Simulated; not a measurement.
This log comes from an electronic-structure code, run on MgHgSe2, ordered on the zincblende lattice (C222) with 4 atoms a cell. The cell was relaxed with r2SCAN and then strained (xy shear, engineering strain (angle) -5.87 %), with the atoms relaxed again with r2SCAN; k points keep the names of the unstrained zone.

The cell:
```xyz
4
Lattice="4.3139 -0.1266 0.0000 -0.1266 4.3139 0.0000 0.0000 0.0000 5.9854" Properties=species:S:1:pos:R:3 pbc="T T T"
Mg    0.0000    0.0000    0.0000
Se   -0.0633    2.1569    1.4094
Hg    2.0936    2.0936    2.9927
Se    2.1569   -0.0633    4.5760
```

The output, standing remarks left out:
```
scf.n_extra_bands = 5 over 31 filled bands (N_el = 62.0): the run solves 36 bands
Functional definition: HSE06
Crystal: 4 atoms, lattice volume = 111.290 Å³
Basis set: ecut = 420 eV, 2207 PW (Γ)
Symmetry: 4 space group operations
Space group: C222 (ITA 21)
k-points: 21 of 64 (time reversal used)
Exchange kernel: α = 0.2500, screened, ω = 0.2079 Å⁻¹, Wigner–Seitz truncation, v(0) = 1042.4617 eV·Å³, q-mesh 4×4×4
hybrid outer 1: dexx = +1.688e-2 eV, tail = 1.32e-4 eV
hybrid outer 2: dexx = +9.630e-7 eV, tail = 5.52e-8 eV, Δε = 1.35e-3 eV, ΔF = 2.80e-3 eV/Å
hybrid SCF converged: 2 outer / 13 inner (+4 warm-up)
Free energy (F): -26685.127603 eV
Fermi energy:    5.841847 eV
--- Forces (eV/Å), atoms counted from 1 ---
  atom   1  Mg      0.00000      0.00000      0.00000
  atom   2  Se      0.00000      0.00000      0.05921
  atom   3  Hg      0.00000      0.00000      0.00000
  atom   4  Se      0.00000      0.00000    -0.05921
--- Stress (GPa, compression-positive) ---
        0.013355       0.592562       0.000000
        0.592562       0.013355       0.000000
        0.000000       0.000000      -0.022572
  P = ⅓ Tr σ = 0.0014 GPa (0.014 kbar)
--- Band table (eV; the first three rows and the last of 21) ---
  k-point 0: bands = […, 1.4320, 3.7133, 3.7874, 5.5578, 5.6331, 5.8418, 7.2166, 9.9868, 10.5572, 13.0035, …]
  k-point 1: bands = […, 1.7510, 3.8920, 3.9732, 4.6823, 5.3864, 5.5478, 8.3388, 10.2463, 10.7051, 12.2283, …]
  k-point 2: bands = […, 2.1545, 3.9995, 4.1511, 4.2514, 5.0635, 5.1680, 9.5354, 10.3820, 10.8755, 11.4525, …]
  k-point 20: bands = […, 1.0855, 2.1877, 3.2004, 3.6058, 3.6317, 3.6651, 10.9409, 11.8569, 11.9060, 13.3122, …]
```

The file bands.tsv (bands near the Fermi energy, numbered from 0, rounded):
```tsv
# k_distance	band_26	band_27	band_28	band_29	band_30	band_31	band_32	band_33	band_34
# fermi_ev = 5.841847
# [0, 0, 0] at k_distance = 0.000000
# [0, 0.5, 0] at k_distance = 0.729197
# [0.5, 0.5, 0] at k_distance = 1.458394
# [0, 0, 0.5] at k_distance = 2.642167
# [0, 0.5, 0.5] at k_distance = 3.371364
# [0.5, 0.5, 0.5] at k_distance = 4.100562
# levels_relative_to = fermi_ev
0.000	-2.129	-2.054	-0.284	-0.209	0.000	1.375	4.145	4.715	7.162
0.729	-3.215	-2.195	-2.031	-1.300	-0.618	4.007	5.530	6.420	6.753
1.458	-3.596	-2.082	-2.001	-1.683	-1.682	3.228	3.846	4.030	5.966
2.642	-1.842	-1.691	-1.590	-0.778	-0.674	3.694	4.540	5.034	5.611
3.371	-4.182	-1.322	-1.030	-0.588	-0.471	2.365	4.351	6.915	7.311
4.101	-3.654	-2.641	-2.236	-2.210	-2.177	5.099	6.015	6.064	7.470
```
In order the rows are Γ, X, M, Z, R, A.

Problem. Write the input file that gave this output.

Solution.
```yaml
crystal:
  # lattice and atoms as above
kpoints:
  mp_grid: { grid: [4, 4, 4] }
  band_path:
    path:
      - [0.0, 0.0, 0.0]
      - [0.0, 0.5, 0.0]
      - [0.5, 0.5, 0.0]
      - [0.0, 0.0, 0.5]
      - [0.0, 0.5, 0.5]
      - [0.5, 0.5, 0.5]
    npoints: 1
hamiltonian:
  xc: hse06
scf:
  occupations: { method: fixed }
  n_extra_bands: 5
output:
  forces: true
  stress: true
  eigenvalues: true
```
A single point prints forces and stress when the output block asks for them. The exchange loop shows exact exchange. This is the file that was run; thresholds and some counts can't be read off the log exactly.

Spin-unpolarised throughout. Whether this structure exists isn't addressed.

Spin-orbit coupling is left out; in compounds of Pb, Bi, Tl or Hg it can lower a gap by up to about 1 eV, split its edges or invert the bands.

The program warns that its thresholds are loose for a hybrid's stress.

The meshes of the hybrids are coarse, so their gaps aren't converged to the digits shown.

Time and hardware: the HSE06 single point behind this (4 atoms in its input) took 64 s of wall time on 4 threads (processor not recorded). The program was a development build.
